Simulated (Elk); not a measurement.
# A metal with nuclear charge 72.58 (Hf–Ta)

Fractional nuclear charges stand for the mean of neighbouring elements (the virtual-crystal approximation); no such atom exists.

Elk 11.2.3 (with local patches), all-electron APW+lo, PBE, scalar-relativistic bands, R·Kmax = 7.5, lmax = 8, energies extrapolated to zero smearing, Fermi–Dirac smearing of 0.082 eV, spheres of 2.55 bohr, meshes bcc 16×16×16, fcc 16×16×16, hcp 15×15×8; all structures at 17.69 Å³/atom, hcp at c/a = 1.62. For eight real non-magnetic metals such differences agreed with a second LAPW code within 2 meV/atom on the same meshes, but the meshes themselves leave up to 10 meV/atom. N(EF) comes from the interpolated density of states. The volume was set, not relaxed.

| structure | E − E(bcc, no spin) (meV/atom) | N(EF), interpolated DOS (states/eV/atom) |
| --- | --- | --- |
| bcc | 0.0 | ? |
| fcc | ? | 1.31 |
| hcp | 155.8 | 1.38 |

(1) What belongs in the row "fcc", column "E − E(bcc, no spin) (meV/atom)"?

(2) What belongs in the row "bcc", column "N(EF), interpolated DOS (states/eV/atom)"?

Results:

(1) 119.9.

(2) 1.61.

Time and hardware: 3 timed runs behind this needed 23 to 52 s of wall time each, on one thread of Arm Neoverse V1. Launch command: `OMP_NUM_THREADS=1 elk`. The hosts were shared, so the times are rough.
